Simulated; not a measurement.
The elements of this relaxed trial crystal are hidden behind letters.

```
lattice vectors (Å)
   4.8061    0.0000    0.0000
  -2.4030    4.1622    0.0000
   0.0000    0.0000    6.5974
fractional positions
X 0.5000 0.0000 0.5000
X 0.0000 0.5000 0.1667
X 0.5000 0.5000 0.8333
Z 0.1589 0.3178 0.5000
Z 0.3178 0.1589 0.1667
Z 0.8411 0.1589 0.8333
Z 0.8411 0.6822 0.5000
Z 0.6822 0.8411 0.1667
Z 0.1589 0.8411 0.8333
```

Level of theory: DFT PBE, scalar-relativistic, plane waves, PAW. Cutoff 420 eV, Γ-centred 6×6×6 mesh (9-atom cell), Gaussian smearing of 0.10 eV, no spin polarisation.

```
Space group                              : P6_222 (No. 180)
Conventional cell                        : a = 4.806 Å, c = 6.597 Å
Volume per atom                          : 14.66 Å³
Density                                  : 8.95 g/cm³
Formation energy                         : −0.48 eV/atom
Gap on the 6×6×6 mesh of the 9-atom cell : 0 eV (a metal)
```

Energies are uncorrected and count from the elements' standard states at the same level.

Problem. X is a d-block element of period 6 and Z is a p-block element of period 3. Which elements are they?

Solution. X = Ta, Z = Si, so the formula is TaSi2. Density times volume gives a mean mass of 8.95 × 14.66/1.6605 = 79.0 u per atom, and this set has 79.0 u. Ta has 10 Si at 2.62–2.84 Å and 4 Ta at 3.26 Å; Si has 3 Si at 2.57–2.65 Å, 5 Ta at 2.62–2.84 Å, 2 Si at 2.84 Å, 2 Si at 3.18 Å and 2 Si at 3.34 Å. Other sets within the hints have nearly the same mass, so mass alone doesn't settle it; this one was computed.

These runs have no spin–orbit coupling, which can matter for Ta. The cell is a metal run without spin; a magnetic state may lie lower. A later test with randomly moved atoms came back to the same energy, though modes that don't fit the test's cell weren't probed.

Cost: of two of the runs behind this (PBE cell relaxation; inputs of 9 atoms), the shorter needed 8.2 s of wall time and the longer 19 s, on one thread of AMD EPYC 9R45 (Zen 5). Launch command: `dft run input.yaml --threads 1 --pin off --max-ram 2560MiB --backend cpu --events-out ev --progress --plain --runs-dir out`. The hosts were shared, and the program was a development build.
